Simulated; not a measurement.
Theory: DFT PBE, scalar-relativistic, plane waves, PAW. Each cell gets a short relaxation within its symmetry: 420 eV, a coarse mesh through Γ, smearing of 0.2 eV, at most 16 steps to 0.08 eV/Å and 0.8 GPa. Magnetic atoms start with parallel moments. Energies are free energies per atom, good to about 0.1 eV/atom between metallic cells, end volumes are rough, and groups of ends are read at 0.1 Å.

Four unrelaxed guesses for MnAs:

A.

Space group P4mm (No. 99). a = 2.775 Å, b = 2.775 Å, c = 5.677 Å, α = 90.00°, β = 90.00°, γ = 90.00°
```
atom  site  symmetry       x       y       z
  Mn    1a       4mm  0.0000  0.0000  0.4547
  As    1a       4mm  0.0000  0.0000  0.8173
```

B.

Space group Cmmm (No. 65). a = 3.424 Å, b = 3.999 Å, c = 5.374 Å, α = 90.00°, β = 90.00°, γ = 90.00°
```
atom  site  symmetry       x       y       z
  Mn    2b       mmm  0.5000  0.0000  0.0000
  As    2c       mmm  0.5000  0.0000  0.5000
```

C.

Space group Cmcm (No. 63). a = 3.579 Å, b = 6.075 Å, c = 5.478 Å, α = 90.00°, β = 90.00°, γ = 90.00°
```json
{"atom": "Mn", "site": "4a", "symmetry": "2/m..", "x": "0.0000", "y": "0.0000", "z": "0.0000"}
{"atom": "As", "site": "4c", "symmetry": "m2m", "x": "0.5000", "y": "0.8500", "z": "0.2500"}
```

D.

Space group Pm-3m (No. 221). a = 3.432 Å, b = 3.432 Å, c = 3.432 Å, α = 90.00°, β = 90.00°, γ = 90.00°
```csv
atom,site,symmetry,x,y,z
Mn,1b,m-3m,0.5000,0.5000,0.5000
As,1a,m-3m,0.0000,0.0000,0.0000
```

**Question.** Which guess ends lowest, and in what structure?

**Answer.** C: its symmetry rises from Cmcm to P6_3/mmc. Around Mn lie 6 As at 2.52 Å and 2 Mn at 2.75 Å; As has 6 Mn at 2.52 Å.

```
guess  start group  E start (eV/atom)  end group  E end (eV/atom)  V start (Å³/atom)  V end (Å³/atom)
    A         P4mm               1.35     P4/mmm             0.74               21.9             18.0
    B         Cmmm               0.85       Cmmm             0.74               18.4             18.3
    C         Cmcm               0.04   P6_3/mmc             0.00               14.9             16.0
    D        Pm-3m               0.56      Pm-3m             0.32               20.2             15.1
```

Energies count from the lowest end of the screen.

Other magnetic orders may lie lower. Some structure types and database cells were kept out of the candidates from the start, so a known form may be missing.

Cost: 4 of the runs behind this (PBE cell relaxation; inputs of 2 to 4 atoms) took 20 to 94 s of wall time each, on one thread of Intel Xeon at 2.5 GHz (Skylake/Cascade Lake). Launch command: `dft run input.yaml --threads 1 --pin off --max-ram 2560MiB --backend cpu --events-out ev --progress --plain --runs-dir out`. The hosts were shared, so the times are rough. The program was a development build.
